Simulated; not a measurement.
Two free-standing sheets computed with an electronic-structure code: HfS2 (1T monolayer, relaxed with r2SCAN, a = 3.649 Å); SnSe2 (1T monolayer, relaxed with r2SCAN, a = 3.835 Å). These are one-electron levels of isolated sheets against the vacuum level; interface dipoles and quasiparticle corrections are left out. All cells are non-magnetic, without nuclear motion, and some may be hypothetical.

```csv
level,HfS2 valence top (eV),HfS2 conduction bottom (eV),SnSe2 valence top (eV),SnSe2 conduction bottom (eV)
PBE,-6.41,-5.06,-6.04,-5.19
r2SCAN,-6.73,-5.04,-6.36,-5.24
HSE06,-7.06,-4.87,-6.57,-5.09
HSE06+SOC,-6.97,-4.86,-6.51,-5.07
PBE0,-7.40,-4.53,-6.91,-4.76
```

**Question.** Work out the band offsets of the pair with HSE06+SOC.

**Answer.** Valence offset: -6.51 − (-6.97) = 0.46 eV, with SnSe2 on top. Conduction offset: |-4.86 − (-5.07)| = 0.21 eV, with SnSe2 lower.

**Question.** Which type of alignment is that, and where do carriers collect?

**Answer.** Type I: both edges of SnSe2 lie inside the gap of HfS2, so electrons and holes collect in SnSe2. All levels in the table give this type.

**Question.** What is the lattice mismatch?

**Answer.** (3.835 − 3.649)/3.649 = +5.1 %, so a stack forms a moiré pattern or strains both layers.

**Question.** Do the edges of HfS2 straddle the water redox levels at pH 0, −4.44 and −5.67 eV?

**Answer.** The conduction bottom, -4.86 eV, lies 0.42 eV below H⁺/H₂, and the valence top, -6.97 eV, 1.30 eV below O₂/H₂O: no.

Only the levels marked +SOC include spin-orbit coupling.

Where an edge lies off the special points, it is a point of the mesh or the k point where a search put PBE's edge or least direct gap, reused for the other functionals, whose own edges may lie a little apart; PBE's own value is read along its path and can be a few hundredths of an eV high.

The meshes of the hybrids are coarse, so their gaps aren't converged to the digits shown.

For some runs the program warns that the potential is rough where the density is thin, which bears on empty states near the vacuum.

Timing: 7 of the runs behind this (inputs of 3 atoms) took 11 s to 3.5 min of wall time each (median 46 s), on 2 threads of AMD EPYC 7R13 (Zen 3), plus one NVIDIA H100 GPU for 5 of the runs. For example: PBE band structure, 11 s on 2 threads; r2SCAN single point, 20 s on 2 threads; PBE relaxation, 36 s on one NVIDIA H100 GPU, with 2 threads; r2SCAN relaxation, 46 s on one NVIDIA H100 GPU, with 2 threads; HSE06 single point, 75 s on one NVIDIA H100 GPU, with 2 threads; PBE0 single point, 1.8 min on one NVIDIA H100 GPU, with 2 threads. This isn't a like-for-like benchmark. The hosts were shared, so the times are rough. The program was a development build.
